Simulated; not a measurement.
# Structure optimisation: lithium, A15

Computed with DFT, PBE, plane waves (420 eV) with PAW, scalar-relativistic.

k-point mesh 5×5×5, Fermi-Dirac smearing 0.1 eV, no spin polarisation. Cell and atoms relax.

Starting structure:

```
Li
1.0
     5.57067    0.00000    0.00000
     0.00000    5.57067    0.00000
     0.00000    0.00000    5.57067
Li
8
Direct
  0.00000 0.00000 0.00000
  0.50000 0.50000 0.50000
  0.25000 0.00000 0.50000
  0.75000 0.00000 0.50000
  0.50000 0.25000 0.00000
  0.50000 0.75000 0.00000
  0.00000 0.50000 0.25000
  0.00000 0.50000 0.75000
```

The pressure at the start is -0.8 GPa. By how much does the volume change?

From 21.61 to 20.25 Å³ per atom, -6.3 %. The final cell has a = 5.451 Å.

How much energy does the relaxation gain?

3.3 meV per atom.

Run time: the PBE relaxation behind this (8 atoms in its input) took 7 s of wall time on 2 threads (processor not recorded). The program was a development build.
